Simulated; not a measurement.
Method: DFT PBE, scalar-relativistic, plane waves, PAW. All cells share a 420 eV cutoff and Γ-centred k meshes spaced at most about 0.3 Å⁻¹ (about 0.25 or finer for metals, 2π included). Collinear spin in cells that started with moments and kept them past the coarse steps, no spin elsewhere.

Temperature and zero-point effects are left out. All come from trial cells, and lower structures may exist.

Question: Which of these relaxed structures of TaBr4 is the lowest in energy?
A. Space group C2/m (No. 12), monoclinic, a = 9.309 Å, b = 11.088 Å, c = 3.550 Å, β = 91.3°. Ta is surrounded by 2 Br at 2.47 Å and 4 Br at 2.64 Å; Br on a site of symmetry m is surrounded by 1 Ta at 2.47 Å; Br on a site of symmetry 2 has 2 Ta at 2.64 Å.
B. Space group Im-3m (No. 229), cubic, a = 6.519 Å. Ta is surrounded by 8 Br at 2.82 Å; Br has 2 Ta at 2.82 Å and 6 Br at 3.26 Å.
C. Space group I-43m (No. 217), cubic, a = 8.312 Å. Ta has 4 Br at 2.42 Å; Br is surrounded by 1 Ta at 2.42 Å.
D. Space group P-62m (No. 189), hexagonal, a = 7.656 Å, c = 5.173 Å. Around Ta lie 5 Br at 2.45–2.59 Å; Br on a site of symmetry m2m has 1 Ta at 2.45 Å; Br on a site of symmetry -62m has 2 Ta at 2.59 Å.

Answer: A. It has space group C2/m (No. 12); the next, C, with space group I-43m (No. 217), lies 115 meV/atom higher. Largest moments: A 0.0 μB, C 0.5 μB, D 0.5 μB, B 0.8 μB. Counting Br atoms around Ta (those within 1.25 times the shortest such distance or 1.15 times the sum of covalent radii), the lowest has Ta 6 and the next has Ta 4.

For metals, differences of a few meV/atom aren't resolved. No dispersion correction is applied, so the spacing and binding between layers, chains or molecules are poorly described (C2/m, I-43m, P-62m), and this can change margins and order among such cells. Spin–orbit coupling, which can matter for Ta, is left out. The magnetic state reached may not be the lowest. Cells relaxed within their symmetry can be saddle points. Some structure types and database cells were kept out of the candidates from the start, so a known form may be missing.

Run times: 4 of the runs behind this (PBE cell relaxation; inputs of 5 atoms) took 37 s to 16 min of wall time each, on one thread of Arm Neoverse V1. Launch command: `dft run input.yaml --threads 1 --pin off --max-ram 2560MiB --backend cpu --events-out ev --progress --plain --runs-dir out`. The hosts were shared, and the program was a development build.
